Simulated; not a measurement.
# SnTeS4: a bulk modulus from differences

The structure comes from a generated guess, relaxed at this level; another structure or a mixture of phases may lie lower.

The calculation used DFT PBE, scalar-relativistic, plane waves, PAW. Plane waves to 420 eV, a 12×12×2 mesh through Γ for the 6-atom cell and 0.02 eV Gaussian smearing; no spin polarisation.

Space group P-3m1 (No. 164). a = 3.763 Å, b = 3.763 Å, c = 13.778 Å, α = 90.00°, β = 90.00°, γ = 120.00°
```tsv
atom	site	symmetry	x	y	z
Sn	1b	-3m.	0.0000	0.0000	0.5000
Te	1a	-3m.	0.0000	0.0000	0.0000
S	2d	3m.	0.6667	0.3333	0.8858
S	2d	3m.	0.6667	0.3333	0.3942
```

The cell was set to several volumes, with shape and atoms relaxed at each where symmetry leaves them free. Pressure is positive in compression, and energies count from the lowest row.

```
row  V (Å³/atom)  P (GPa)  ΔE (meV/atom)  gap on mesh (eV)
  1       24.778     0.97            7.1              0.55
  2       25.623     0.53            3.2              0.58
  3       26.467        ?              ?                 ?
  4       27.312     0.10            0.3              0.63
  5       28.157     0.01            0.0              0.64
  6       29.001    -0.04            0.1              0.66
  7       29.846    -0.06            0.3              0.66
  8       30.972    -0.07            0.8              0.67
```

Question: Find B = −V·ΔP/ΔV from rows 4 and 6 and from rows 1 and 2, and from the two its slope B′ and its value B0 at zero pressure.

Answer: Rows 4 and 6 give −(27.312 + 29.001)/2 × (-0.04 − (0.10))/(29.001 − 27.312) = 2.3 GPa at a mean pressure of 0.03 GPa. Rows 1 and 2 give −(24.778 + 25.623)/2 × (0.53 − (0.97))/(25.623 − 24.778) = 13.1 GPa at a mean pressure of 0.75 GPa. So B′ = (13.1 − 2.3)/(0.75 − (0.03)) = 15.00 and B0 = 2.3 − 15.00 × (0.03) = 1.8 GPa. A third-order Birch–Murnaghan fit to all the energies gives B0 = 2.5 GPa and B′ = 22.3.

Question: Estimate the pressure and energy of row 3.

Answer: From row 5, V0 = 28.157 × (1 + (0.01)/1.8) = 28.313 Å³/atom. Murnaghan's form P = (B0/B′)·[(V0/V)^B′ − 1] gives (1.8/15.00) × [(28.313/26.467)^15.00 − 1] = 0.21 GPa; the computed pressure is 0.26 GPa, so the estimate is off by -0.05 GPa. The work of compression from row 4, with the mean of the two pressures, gives ΔE = 0.3 + (0.21 + 0.10)/2 × (27.312 − 26.467)/160.2 × 1000 = 1.1 meV/atom (1 eV/Å³ = 160.2 GPa); the computed value is 1.2 meV/atom.

Question: Fit the gap against pressure through the other rows and estimate it at the computed pressure of row 3.

Answer: Over the 7 rows the mean pressure is 0.2057 GPa and the mean gap is 0.627 eV. The sums of products of deviations are S_xx = 0.9458 and S_xy = -0.1057, so the slope is -0.1057/0.9458 = -0.1118 (r = -0.98, rms misfit 0.01 eV). At 0.26 GPa the line gives 0.627 + (-0.1118) × (0.26 − 0.2057) = 0.62 eV. The computed value is 0.61 eV, so the line is off by +0.01 eV, no more than the largest miss among the fitted rows (0.01 eV).

No dispersion correction is applied, so the spacing and binding between layers, chains or molecules are poorly described. These runs have no spin–orbit coupling, which can matter for Te. Kohn–Sham gaps at this level usually fall short of measured ones. The missing spin–orbit coupling can work the other way here. All volumes keep the k mesh of the relaxed cell. A later test with randomly moved atoms came back to the same energy, though modes that don't fit the test's cell weren't probed.

Wall times with 6 atoms in the input, where recorded: PBE cell relaxation (2 runs), 15 s to 1.8 min each; PBE fixed-volume relaxation (7 runs), 67 to 98 s each. They ran on one thread of Intel Xeon at 2.7 GHz. Launch command: `dft run input.yaml --threads 1 --pin off --max-ram 2560MiB --backend cpu --events-out ev --progress --plain --runs-dir out`. The times give a sense of scale, and aren't a controlled comparison. The hosts were shared with other jobs. The program was a development build.
